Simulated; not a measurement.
The calculation used DFT PBE, scalar-relativistic, plane waves, PAW. All cells share a 420 eV cutoff and Γ-centred k meshes spaced about 0.3 Å⁻¹ or finer (0.25 for metals, 2π included). No spin polarisation.

A search over trial structures of Yb2Sn3 gave this relaxed cell.

```
CELL_PARAMETERS angstrom
4.50064 0.00000 0.00000
2.23281 5.37017 0.00000
0.03944 2.42708 6.07556
ATOMIC_POSITIONS crystal
Yb 0.35319 0.29040 0.20241
Yb 0.64681 0.70960 0.79759
Sn 0.00000 0.00000 0.00000
Sn 0.32566 0.34875 0.67487
Sn 0.67434 0.65125 0.32513
```

**Question.** Is this structure dynamically stable?

**Answer.** As far as tested, yes. The phonons on a 2×2×1 q mesh of the computed 5-atom cell show no imaginary mode. (Phonon run: 8×6×6 k mesh, Gaussian smearing of 0.10 eV.) After random moves of the atoms it relaxes back. The optical modes at Γ run from 59 to 132 cm⁻¹. Yb has 8 Sn at 3.22–3.54 Å, 2 Yb at 3.56–3.57 Å and 1 Yb at 3.99 Å; around Sn on a site of symmetry -1 lie 4 Sn at 3.17–3.20 Å, 4 Yb at 3.28–3.29 Å and 2 Yb at 3.54 Å; Sn on a site of symmetry 1 has 4 Sn at 3.17–3.20 Å and 5 Yb at 3.22–3.35 Å. The phonon run warned that its eigensolver hadn't fully converged.

The 4f shell of Yb is treated without a Hubbard U. Phonons of metals hang on the k mesh and the smearing.

Wall time of the runs, where recorded: PBE cell relaxation (5 atoms), 62 s on 4 threads; PBE phonon run, 17 min on 3 threads. They ran on Intel Xeon 6975P-C (Granite Rapids). The times give a sense of scale, and aren't a controlled comparison. The hosts were shared with other jobs. The program was a development build.
